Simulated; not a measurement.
The calculation used an electronic-structure code, DFT PBE, scalar-relativistic, plane waves, PAW. Settings: cutoff 420 eV, Γ-centred meshes spaced at most about 0.3 Å⁻¹, and about 0.25 Å⁻¹ or finer for metals (2π included), Gaussian smearing. No spin polarisation in the final relaxations.

These are static total energies at zero pressure.

Compare these two cells of Tl2S3, each relaxed at this level.

A.

```yaml
crystal:
  lattice:
    - [5.95521, 0.00000, 0.00000]
    - [0.00000, 5.95521, 0.00000]
    - [0.00000, 0.00000, 4.44272]
  atoms:
    - { symbol: Tl, position: [0.00000, 0.50000, 0.00000] }
    - { symbol: Tl, position: [0.50000, 0.00000, 0.00000] }
    - { symbol: S, position: [0.00000, 0.00000, 0.50000] }
    - { symbol: S, position: [0.50000, 0.50000, 0.22687] }
    - { symbol: S, position: [0.50000, 0.50000, 0.77313] }
```

B.

```yaml
crystal:
  lattice:
    - [5.10368, 0.00000, 0.00000]
    - [-2.55184, 4.41992, 0.00000]
    - [0.00000, 0.00000, 6.93115]
  atoms:
    - { symbol: Tl, position: [0.33333, 0.66667, 0.32206] }
    - { symbol: Tl, position: [0.66667, 0.33333, 0.67794] }
    - { symbol: S, position: [0.26680, 0.26680, 0.00000] }
    - { symbol: S, position: [0.73320, 0.00000, 0.00000] }
    - { symbol: S, position: [0.00000, 0.73320, 0.00000] }
```

Question: Which form is favoured at zero pressure, and by what margin per atom?

Answer: B is lower, by 83 meV/atom. A has space group P4/mmm (No. 123), 31.5 Å³/atom and no gap on its mesh; B has space group P321 (No. 150), 31.3 Å³/atom and no gap. Counting S atoms around Tl (those within 1.25 times the shortest such distance or 1.15 times the sum of covalent radii; a plus sign parts nearer from farther groups; the shortest distance is added where it is long for a bond), A has Tl 4+4 from 3.1 Å and B has Tl 3. A holds S–S pairs (shortest 2.02 Å); B holds S–S units of three or more atoms (shortest 2.36 Å). Even the lower one lies +0.18 eV/atom against the reference forms of the elements (uncorrected), so neither is stable at this level. Both come from invented guesses. A third cell relaxed alike, in C2/m, lies 188 meV/atom below the lower of the two.

No dispersion correction is applied, so the spacing and binding between layers, chains or molecules are poorly described (P321), and this can change margins and order among such cells. Spin–orbit coupling, which can matter for Tl, is left out. Cells relaxed within their symmetry can be saddle points.

Timing: 3 of the runs behind this (PBE cell relaxation; inputs of 5 atoms) took 74 s to 3.9 min of wall time each, on one thread of Arm Neoverse V1. Launch command: `dft run input.yaml --threads 1 --pin off --max-ram 2560MiB --backend cpu --events-out ev --progress --plain --runs-dir out`. The hosts were shared, and the program was a development build.
